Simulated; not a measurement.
Level of theory: DFT PBE, scalar-relativistic, plane waves, PAW, and for the lanthanide a 4f-in-core norm-conserving potential. All cells share a 690 eV cutoff and Γ-centred k meshes spaced about 0.3 Å⁻¹ or finer (0.25 for metals, 2π included). No spin polarisation.

These are static total energies at zero pressure.

Compare these two cells of Tb2Se3, each relaxed at this level.

A.

```yaml
crystal:
  lattice:
    - [7.50195, 0.00000, 0.00000]
    - [-3.75098, 6.49688, 0.00000]
    - [0.00000, 0.00000, 3.75844]
  atoms:
    - { symbol: Tb, position: [0.33333, 0.66667, 0.00000] }
    - { symbol: Tb, position: [0.66667, 0.33333, 0.00000] }
    - { symbol: Se, position: [0.50000, 0.50000, 0.50000] }
    - { symbol: Se, position: [0.50000, 0.00000, 0.50000] }
    - { symbol: Se, position: [0.00000, 0.50000, 0.50000] }
```

B.

```yaml
crystal:
  lattice:
    - [4.54442, 0.00000, 0.00000]
    - [-2.27221, 3.93558, 0.00000]
    - [0.00000, 0.00000, 7.60398]
  atoms:
    - { symbol: Tb, position: [0.66667, 0.33333, 0.76379] }
    - { symbol: Tb, position: [0.33333, 0.66667, 0.23621] }
    - { symbol: Se, position: [0.66667, 0.33333, 0.36143] }
    - { symbol: Se, position: [0.33333, 0.66667, 0.63857] }
    - { symbol: Se, position: [0.00000, 0.00000, 0.00000] }
```

Question: Which is lower in energy, and by how much?

Answer: They are level within the accuracy (2 meV/atom apart, with B the lower in these runs). A has space group P6/mmm (No. 191), 36.6 Å³/atom and no gap on its mesh; B has the La2O3 (A sesquioxide) type, space group P-3m1 (No. 164), 27.2 Å³/atom and a gap of 1.18 eV. Counting Se atoms around Tb (those within 1.25 times the shortest such distance or 1.15 times the sum of covalent radii, 1.27 where that leaves under three; a plus sign parts nearer from farther groups), A has Tb 6 and B has Tb 3+4. In A, around Tb lie 6 Se at 2.87 Å; Se is surrounded by 4 Tb at 2.87 Å and 6 Se at 3.75–3.76 Å. In B, around Tb lie 3 Se at 2.79 Å and 4 Se at 3.06–3.18 Å; Se on a site of symmetry 3m has 3 Tb at 2.79 Å, 1 Tb at 3.06 Å, 3 Se at 3.37 Å and 3 Se at 3.80 Å; around Se on a site of symmetry -3m lie 6 Tb at 3.18 Å and 6 Se at 3.80 Å. Both come from trial cells of a structure search, whose lowest cell (Immm, 30.1 Å³/atom) lies 126 meV/atom below the lower of the two.

Kohn–Sham gaps at this level usually fall short of measured ones. The zero gap of P6/mmm may come from the functional, which often closes small gaps. Cells relaxed within their symmetry can be saddle points. Some candidate types were left out of the draw beforehand, so a known form may be missing.

The lanthanide is trivalent by construction, without f bands, f moments or other valences.

Timing: 3 of the runs behind this (PBE cell relaxation; inputs of 5 atoms) needed 49 s to 2.4 min of wall time each, on one thread of Intel Xeon 6975P-C (Granite Rapids). Launch command: `dft run input.yaml --threads 1 --pin off --max-ram 2816MiB --backend cpu --events-out ev --progress --plain --runs-dir out`. The hosts were shared, and the program was a development build.
